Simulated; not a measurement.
Free-standing sheet of LaBrCl, relaxed with PBE+D3(BJ):

```
La Cl Br
1.0
     4.03953    0.00000    0.00000
    -2.01977    3.49834    0.00000
     0.00000    0.00000   32.00000
La Cl Br
1 1 1
Cartesian
  0.0000 0.0000 16.0712
  0.0000 2.3322 17.8130
  0.0000 2.3322 14.1158
```

All runs: unnamed code, plane waves and PAW. First level: PBE+D3(BJ), scalar-relativistic. Settings: cutoff 420 eV, Γ-centred mesh 9×9×1 on the computed 3-atom cell, Gaussian smearing of 0.02 eV; collinear spin with starting moments 0.4 0.0 0.0 μB. The sheet is isolated along c (Coulomb cut-off).

- Band gap on the sampled k points: 0.65 eV
- Least direct gap: 0.97 eV
- Ionisation potential from the Kohn-Sham band edge: 4.17 eV (top face), 4.21 eV (bottom face)
- Electron affinity from the Kohn-Sham band edge: 3.52 eV (top face), 3.55 eV (bottom face)
- Nature of the gap: between opposite spins; within one spin it is 0.97 eV (up) and 4.34 eV (down) at most
- Moment: 1.00 μB per cell

Task: What does r2SCAN give at the same atoms (9×9×1 mesh, 500 eV)?

Result: Band gap on the sampled k points 0.99 eV; least direct gap 1.32 eV; ionisation potential from the Kohn-Sham band edge 4.42 eV (top face), 4.50 eV (bottom face); electron affinity from the Kohn-Sham band edge 3.43 eV (top face), 3.52 eV (bottom face); nature of the gap between opposite spins; within one spin it is 1.44 eV (up) and 4.78 eV (down) at most; moment 1.00 μB per cell.

The state reached may not be the lowest one. Spin-orbit coupling is left out, which matters for the bands of heavy elements. Empty f levels come out too low without a Hubbard U and can form the conduction band's edge or flat bands above it. The sheet is a generated trial structure of the 1H type, which may not exist. An odd k mesh misses the midpoints of the zone's edges, so a slab's gap and band edges read on it can be off.

Wall-clock times with 3 atoms in the input: PBE+D3(BJ) cell relaxation, 12 s; r2SCAN single point, 20 s. They ran on 4 threads of Intel Xeon Platinum 8581C (Emerald Rapids). Launch command: `dft run input.yaml --threads 4 --pin off --max-ram 10240MiB --backend cpu --events-out ev --progress --plain --runs-dir out`. The times give a sense of scale, and aren't a controlled comparison. The hosts were shared, and the program was a development build.
